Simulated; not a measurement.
**SiTe₂: from a first guess to the relaxed fluorite type**

First guess:

```xyz
3
Lattice="0.0000 3.0137 3.0137 3.0137 0.0000 3.0137 3.0137 3.0137 0.0000" Properties=species:S:1:pos:R:3 pbc="T T T"
Si    0.0000    0.0000    0.0000
Te    1.5068    1.5068    1.5068
Te    4.5205    4.5205    4.5205
```

Method: DFT, PBE, PAW with the program's default frozen-core files, scalar-relativistic.

Cell and atoms relax within the symmetry of the start on a 10×10×10 k mesh with 0.05 eV Fermi–Dirac smearing.

The start is built from a prototype, known or not as a phase of this compound; the cutoff is 420 eV.

Spin–orbit coupling is left out, though it moves levels of the heavy atoms by tenths of an eV or more.

What is the pressure of the first guess?

50.4 GPa.

What does it relax to?

a = 6.947 Å, b = 6.947 Å, c = 6.947 Å, α = 90.00°, β = 90.00°, γ = 90.00° (conventional cell), 27.94 Å³ per atom:
Space group Fm-3m (No. 225). a = 6.947 Å, b = 6.947 Å, c = 6.947 Å, α = 90.00°, β = 90.00°, γ = 90.00°
| atom | site | symmetry | x | y | z |
| --- | --- | --- | --- | --- | --- |
| Si | 4a | m-3m | 0.0000 | 0.0000 | 0.0000 |
| Te | 8c | -43m | 0.2500 | 0.7500 | 0.7500 |

How much energy does the relaxation release?

1036 meV/atom.

Run time: the run behind this (3 atoms in its input) took 32 s of wall time on one thread (processor not recorded). The program was a development build.
